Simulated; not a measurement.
# HfGeTe: the cost of one run

Program: an electronic-structure code. Level of theory: DFT PBE, plane waves, PAW, scalar-relativistic, no spin polarisation. These are calculated values, not measurements.

## Step 1: The system as given

The cell holds 6 atoms (Ge2Hf2Te2): a = 3.842 Å, b = 3.866 Å, c = 23.918 Å, α = 90.00°, β = 90.00°, γ = 90.30°.

Structure file:

```cif
data_structure
_symmetry_space_group_name_H-M 'P 1'
_symmetry_Int_Tables_number 1
_cell_length_a 3.8417
_cell_length_b 3.8662
_cell_length_c 23.9179
_cell_angle_alpha 90.000
_cell_angle_beta 90.000
_cell_angle_gamma 90.303
_cell_volume 355.24
loop_
_atom_site_label
_atom_site_type_symbol
_atom_site_fract_x
_atom_site_fract_y
_atom_site_fract_z
_atom_site_occupancy
Hf1 Hf 0.49158 0.97969 0.45685 1
Hf2 Hf 0.99061 0.48674 0.63265 1
Te1 Te 0.52274 0.00942 0.59738 1
Te2 Te 0.99110 0.53348 0.50368 1
Ge1 Ge 0.03792 0.09965 0.36735 1
Ge2 Ge 0.56197 0.47995 0.37658 1
```

## Step 2: Molecular dynamics

Input file input.yaml:

```yaml
crystal:
  lattice:
    - [3.841729, 0.0, 0.0]
    - [-0.020424, -3.866136, 0.0]
    - [0.0, 0.0, 23.9179161]
  atoms:
    - { symbol: Hf, position: [0.491579, 0.97969, 0.45684552] }
    - { symbol: Hf, position: [0.990611, 0.486743, 0.63265051] }
    - { symbol: Te, position: [0.522736, 0.009419, 0.59738289] }
    - { symbol: Te, position: [0.991096, 0.533478, 0.50367961] }
    - { symbol: Ge, position: [0.037917, 0.099652, 0.36734949] }
    - { symbol: Ge, position: [0.561969, 0.479945, 0.37657721] }
kpoints:
  mp_grid: { grid: [4, 4, 1] }
magnetization:
  spin_polarized: false
scf:
  occupations: { method: fermi_dirac, width: 0.1 }
hamiltonian:
  pseudopotentials: { kind: paw }
  xc: pbe
basis:
  ecutwfc: 420
md:
  timestep: 1.0
  n_steps: 40
  ensemble: nvt_langevin
  temperature: 300.0
  initial_velocities: maxwell_boltzmann
  seed: 964543
```

The run is started by

```bash
$ dft run input.yaml --threads 2 --pin off --max-ram 2560MiB --backend cpu --events-out ev --progress --plain --runs-dir out
```

**Question.** How long does this run take on 2 threads of AMD EPYC, shared host, and how much memory does it need?

About 9 min, with a peak of 0.93 GiB.
